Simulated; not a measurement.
The cell is AlGaN2 as one 4-atom ordering (R-3m) on the rocksalt lattice; cell and atoms were relaxed with r2SCAN. Space group R-3m (No. 166), trigonal; a = 2.921 Å, c = 14.312 Å in the conventional setting, 8.81 Å³ an atom. Around Al lie 6 N at 2.04 Å; around Ga lie 6 N at 2.09 Å; around N lie 3 Al at 2.04 Å and 3 Ga at 2.09 Å.

```cif
data_structure
_symmetry_space_group_name_H-M 'R-3m:H'
_symmetry_Int_Tables_number 166
_cell_length_a 2.9206
_cell_length_b 2.9206
_cell_length_c 14.3121
_cell_angle_alpha 90.000
_cell_angle_beta 90.000
_cell_angle_gamma 120.000
_cell_volume 105.72
loop_
_atom_site_label
_atom_site_type_symbol
_atom_site_symmetry_multiplicity
_atom_site_Wyckoff_symbol
_atom_site_fract_x
_atom_site_fract_y
_atom_site_fract_z
_atom_site_occupancy
Al1 Al 3 a 0.00000 0.00000 0.00000 1
Ga1 Ga 3 b 0.33333 0.66667 0.16667 1
N1 N 6 c 0.00000 0.00000 0.25340 1
```

4 runs of the program on this cell differ in the functional (and in the settings that go with it). Levels are in eV from each run's valence top; v1 is the last filled band, c1 the first empty one.

Run A, mean stress 0.0 GPa (compression positive):
```
point     v2     v1    c1    c2
    Γ  -0.19  -0.19  4.50  6.22
    T  -0.03  -0.03  6.56  6.76
   H₂  -2.02  -1.89  5.35  7.24
```

Run B, mean stress -1.6 GPa (compression positive):
```
point     v2     v1    c1    c2
    Γ  -0.19  -0.19  6.01  7.56
    T  -0.04  -0.04  8.13  8.16
   H₂  -2.14  -2.01  6.93  8.60
```

Run C, mean stress -1.5 GPa (compression positive):
```
point     v2     v1    c1    c2
    Γ  -0.19  -0.19  5.29  6.82
    T  -0.04  -0.04  7.38  7.42
   H₂  -2.13  -2.00  6.19  7.85
```

Run D, mean stress +7.4 GPa (compression positive):
```
point     v2     v1    c1    c2
    Γ  -0.19  -0.19  3.85  5.49
    T  -0.03  -0.03  5.86  6.00
   H₂  -1.98  -1.85  4.71  6.46
```

Q: Match the runs to PBE, r2SCAN, HSE06, PBE0.

A: A is r2SCAN, B is PBE0, C is HSE06, D is PBE. In order of the gap: PBE 2.42, r2SCAN 3.06, HSE06 3.78, PBE0 4.50 eV. The stress vanishes for r2SCAN, which relaxed the cell.

Note: simulated data, non-magnetic, for a generated structure that need not be the stable one.

The stress of a hybrid is loosely converged in these runs.

Wall time of the runs with 4 atoms in the input: PBE band structure, 1.3 s; r2SCAN single point, 2.4 s; PBE relaxation, 7.8 s; r2SCAN relaxation, 9.9 s; PBE0 single point, 98 s; HSE06 single point, 1.8 min. They ran on 2 threads of AMD EPYC 9R45 (Zen 5). Launch command: `dft run input.yaml --threads 2 --pin off --max-ram 2211MiB --backend cpu --events-out ev --progress --plain --runs-dir out`. This isn't a like-for-like benchmark. The hosts were shared, and the program was a development build.
